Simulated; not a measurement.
Input

```yaml
crystal:
  lattice:
    - [-1.3113593091, 1.3113575607, 1.8545034528]
    - [1.3113575607, -1.3113593091, 1.8545034528]
    - [1.311360664, 1.311360664, -1.854506655]
  atoms:
    - { symbol: C, position: [2.216e-07, 0.9999997784, 0.0] }
    - { symbol: C, position: [0.7499997784, 0.2500002216, 0.5] }
hamiltonian:
  xc: pbe
  pseudopotentials:
    kind: paw
    paw:
      C: "pseudopotentials/C.paw"
basis:
  ecutwfc: 420
  fft_grid_basis: typed
kpoints:
  mp_grid: { grid: [17, 17, 20], shift: [0, 0, 0] }
magnetization:
  spin_polarized: false
scf:
  occupations: { method: fermi_dirac, width: 0.1 }
  lower_state_search: "off"
output:
  stress: true
```

Output

```
Warning: the atoms were moved onto the symmetric positions of the space group found under crystal.symmetry.tolerance 1.0e-5 (fractional; no operation is sought that the atoms, as they stand in a round, miss by more than twice it, and no atom is moved by as much as it), and the run uses the moved positions. Before a round's move an operation carried an atom to 1.64e-6 Å from where it should land, the largest such distance. Atom 0 (counting from 0) moved farthest, by 8.22e-7 Å; the longest move in fractions of the cell, of whichever atom, is 0.03 of the tolerance, in 1 round. To run the atoms as typed, lower crystal.symmetry.tolerance until the operations that they miss are no longer found, or set crystal.symmetry.detect: false (a key that needs symmetry detection or time reversal refuses this as the deck is read). The positions used, in the order of the run's atom list: position: [4.0141420765973327e-19, 1.0, 0.0]; position: [0.75, 0.25, 0.5]; The lattice was moved too: crystal.lattice, of which some number shows no typed digit to judge by, misses the space group found at crystal.symmetry.tolerance 1.0e-5 by more than rounding, which is why this is a warning: the operation that it misses by the most changes a squared length by the fraction 4.79e-6, and from 1e-6 on that is taken for a strain and not for rounding. The run uses the lattice that is a stretch of the typed one, with no rotation, onto the one that keeps every operation to a double's rounding (on a very oblique basis the stretch itself rounds by more); the deck's lattice vector that moved farthest moved by 3.88e-6 Å. To run the lattice as typed, set crystal.symmetry.tolerance under 3.96e-6, the least fraction by which an operation that the lattice misses changes a squared length (the same key also sets how far an atom may lie from its image, so lowering it can lose operations that the atoms keep only within it), or set crystal.symmetry.detect: false, as for the atoms. crystal.lattice made exact, in Å and degrees: [[-1.3113584173261001, 1.311359807376205, 1.8545034528001516], [1.311359807376205, -1.3113584173261001, 1.8545034528001516], [1.3113584173259158, 1.3113584173259158, -1.8545044357343536]]. Pasted over the deck's crystal.lattice, beside positions in fractional coordinates, it runs the same cell (given as lengths and angles, that cell in the form's own orientation, a rigid turn of the misfit's size from the one run here, for which a checkpoint.post_process_only pass over this run's state can be refused: where this run relaxes nothing, give such a pass this deck's own crystal.lattice, as typed; behind a relaxation, as crystal.lattice, the state's own cell, identity.cell in its checkpoint.json), and a matrix so pasted ends this notice, except on a very skew basis of the lattice, where the rounding of the pasted numbers themselves can read as a misfit: the cell is then moved again, and that move is told again. The lattice as run is in this notice's lattice.as_run_ang field (Run.prep()["deck_notices"] in Python, the deck_notice line of an events file, deck_notices of dft run --dry-run=json, or deck_notices in record.json in the deck's checkpoint.write directory).
Warning: 32 symmetry operations that the atoms keep within the bar at which the run's group was sought (crystal.symmetry.tolerance 1.0e-5, or twice it) were not taken beside the 16 unitary ones that the detection took (of a slab, those that keep its plane). If the more symmetric cell is meant, write the vectors of crystal.lattice to more decimals, or, with the positions in fractional coordinates, give it by lengths and angles (which lays the cell in the standard orientation, to which the deck's other Cartesian keys then refer), with the lengths that are meant to be equal typed equal, the angles likewise, and each angle that the symmetry fixes typed at its exact value (of a frozen-density pass: in the run whose state it reads). The detection then takes those 32 too, where the atoms keep them as a group. The lattice (crystal.lattice as typed, or as saved on a frozen-density pass laid at its state's geometry) misses each of them by more than the tolerance, the farthest off changing a squared length by the fraction 4.3e-5. The run does not impose them: its cell is that one, or, where this deck is also told that its lattice was moved onto its group, that cell laid onto the operations that were taken. If the cell is strained on purpose, what lies past the tolerance is rightly left out.
Warning: crystal.symmetry: narrowed to the stabiliser of the k-point mesh — unitary ops 16 → 4; excluded 12 operations that carry a point of the 17×17×20 mesh (shift [0, 0, 0]) off the mesh (the run samples exactly the mesh kpoints.mp_grid names, as under crystal.symmetry.detect: false, and its converged state has the mesh's symmetry, not the crystal's; ε∞, the Born charges and the force constants of a linear response (`dielectric:` by the response, `phonons.method: dfpt`) are averaged over those of the crystal's operations that the state keeps within a tolerance, where `mesh_tensors`, `unaveraged_element` or `gamma_mean_max_change_ev_ang2` stands beside them; a row that `dielectric.field_direction` solves alone is averaged likewise, with nothing beside; a Γ-centred mesh of equal divisions is mapped onto itself by every operation and keeps the whole group, as does a half-shifted one under kpoints.further_shifts: images)
Engine: dft, x86_64-unknown-linux-gnu
Pseudopotentials: kind: paw
Pseudopotential: C, paw, valence charge 4, recommended cutoff 420 eV (normal) 
Functional definition: PBE
  parameter kappa = 0.804
  parameter beta = 0.06672455060314922
  exchange = pbe_x(kappa = kappa, mu = beta*pi^2/3)
  correlation = pbe_c(beta = beta)
Crystal: 2 atoms, lattice volume = 12.756 Å³
Basis set: ecut = 420 eV, 259 PW (Γ)
Bands: 8, of which v1, the nominal top of the filled ones, is band 4 counted from 1 (3 counted from 0)
Symmetry: 4 space group operations
k-points: 1539 of 5780
Non-local potential: C, projectors of the file, l = 0: 2, l = 1: 2, l = 2: 1
PAW form: soft (Blöchl's): semilocal exchange-correlation on the pseudo side does not see the compensation charge
PAW one-centre angular grid: C, 110 points (default); XC on 64 Gauss nodes
Initial density: superposition of atomic densities (neutral atoms: chi_scale 0, normalization atom), corrected by the library's trained network
Initial wavefunctions: pseudopotential atomic-orbital guess
Functional: x = pbe(κ = 0.804, μ = 0.2195149727645171), c = pbe(β = 0.06672455060314922)
SCF iter   1: F=—  HF=-501.430988 eV  |F-HF|=—  |Δ(HF+E_count)|=         —  Δρ=2.90e-3  dr2=6.67e-4  ethr=1.77e-3  ⟨swp⟩=4.6  Hψ=78341  notcnv=0
SCF iter   2: F=—  HF=-501.430813 eV  |F-HF|=—  |Δ(HF+E_count)|=   1.75e-4  Δρ=1.41e-3  dr2=1.50e-4  ethr=8.34e-6  ⟨swp⟩=1.4  Hψ=26413  notcnv=0
SCF iter   3: F=—  HF=-501.430798 eV  |F-HF|=—  |Δ(HF+E_count)|=   1.51e-5  Δρ=1.20e-4  dr2=1.15e-6  ethr=1.87e-6  ⟨swp⟩=2.6  Hψ=19101  notcnv=0
SCF iter   4: F=—  HF=-501.430798 eV  |F-HF|=—  |Δ(HF+E_count)|=  6.64e-10  Δρ=2.43e-5  dr2=3.81e-8  ethr=1.44e-8  ⟨swp⟩=2.2  Hψ=17966  notcnv=0
iter 5 did not close the SCF: its close was put off for the readings that it lacked (scf_convergence_deferred on its scf_iter line)
SCF iter   5: F=-501.430798 eV  HF=-501.430798 eV  |F-HF|=7.16e-12  |Δ(HF+E_count)|=   6.43e-9  Δρ=3.21e-6  dr2=7.07e-10  ethr=4.77e-10  ⟨swp⟩=2.0  Hψ=18234  notcnv=0
SCF iter   6: F=-501.430798 eV  HF=-501.430798 eV  |F-HF|=6.82e-13  |Δ(HF+E_count)|=  8.07e-11  Δρ=1.81e-7  dr2=2.00e-12  ethr=8.84e-12  ⟨swp⟩=1.0  Hψ=36943  notcnv=0
SCF 1 converged in 6 iterations: F = -501.430798 eV  dr2 = 2.00e-12
SCF converged after 6 iterations
Free energy (F): -501.430798 eV
Harris-Foulkes:  -501.430798 eV  (|F-HF|=6.82e-13)
Internal energy: -501.430798 eV  (E = F + TS)
E sigma→0 (E₀):  -501.430798 eV
Fermi energy:    13.216069 eV
--- Per-component energies (eV) ---
  E_band       = 24.037794
  E_kinetic    = 176.834967
  E_local      = -131.042344  (includes V_loc(G=0)·N_el)
  E_nonlocal   = 52.092235
  E_hartree    = 28.467150
  E_xc         = -95.393530
  E_vxc        = -118.273769  (∫ρ·V_xc dr)
  E_paw        = -197.779351  (= ΣΔE_a)
  E_vpaw       = -12.507601  (= ΣTr[D̂ρ^β])
  E_aug_tail   = 0.000017  (compensation charges beyond the density's cutoff)
  E_ewald      = -334.609942
  E_smearing   = -0.000000  (= −TS)
  E_closure    = 0.000000  (closes the sum)
  Σ components = -501.430798   (vs F -501.430798, Δ=0.00e0)
--- Stress (GPa, compression-positive) ---
      -39.655881      -0.000464      -0.000354
       -0.000464     -39.655881      -0.000354
       -0.000354      -0.000354     -39.639070
  P = ⅓ Tr σ = -39.6503 GPa (-396.503 kbar)
```

Launched by

```sh
dft run input.yaml --threads 1 --pin off --max-ram 3584MiB --backend cpu --events-out ev --progress --plain --runs-dir out
```

On 1 thread of Intel(R) Xeon(R) Platinum 8259CL CPU @ 2.50GHz (Skylake/Cascade Lake) (shared host) this took about 17 s of wall time and 15 s of CPU time.
